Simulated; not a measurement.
# (001) slabs of rocksalt CaO: levels below vacuum by thickness and ending

Calculated with an electronic-structure code (density functional theory, PAW, plane waves); no spin–orbit coupling unless a column names it. Both faces alike, 1×1 cell, over 10 Å of vacuum, atoms relaxed with PBEsol at the bulk lattice; levels by HSE06 on a 4×4×1 mesh. Either level can be a surface state, most often on bare faces.

```csv
ending,thickness as cut (Å),top filled level below vacuum (eV),lowest empty level below vacuum (eV),gap (eV),PBEsol gap (eV)
bare,7.2,4.88,0.89,3.99,3.01
bare,16.7,4.90,0.85,4.06,3.10
bare,21.5,4.89,0.85,4.05,3.09
```

Task: Estimate the row for the slab of 11.9 Å, ending bare.

Result: The run gave: ending bare; thickness as cut (Å) 11.9; top filled level below vacuum (eV) 4.89; lowest empty level below vacuum (eV) 0.85; gap (eV) 4.03; PBEsol gap (eV) 3.07.

The levels of bare CaO(001) hardly depend on thickness: the 11.9 Å slab, with a gap of 4.03 eV, already lies close to the thicker ones. The gap widens slightly from 7.2 to 16.7 Å, then slips by a negligible amount at 21.5 Å. Quantum confinement would do the opposite, narrowing the gap as the slab grows. This suggests edge states held near the faces, O 2p-like when filled and Ca-derived when empty, where the missing neighbours weaken the Madelung potential. In the thinnest slab the two faces probably still interact, which would pull the lowest empty level down to 0.89 eV. Because the (001) layers are charge-neutral, no potential builds up across the slab, and the levels can settle quickly.

All the gaps fall well below the measured gap of bulk CaO. Surface states probably account for part of this, and the rest likely reflects too little long-range exchange in HSE06 for a weakly screening ionic oxide. The converged values therefore describe the clean surface and are no estimate of the bulk gap.

Wall times: PBEsol single point (2 atoms), 0.4 s on 7 threads; PBEsol relaxation (4 runs, 8 to 20 atoms), 4.6 to 35 s each on 7 to 8 threads, plus one NVIDIA GB200 or GB300 GPU for 2 of the runs; HSE06 single point (5 runs, 2 to 20 atoms), 8.3 s to 2 min each on 7 to 8 threads, plus one NVIDIA GB200 or GB300 GPU for 2 of the runs. They ran on 7 to 8 threads of Arm Neoverse V2, plus one NVIDIA GB200 or GB300 GPU for 4 of the runs. This isn't a like-for-like benchmark. The hosts were shared, and the program was a development build.
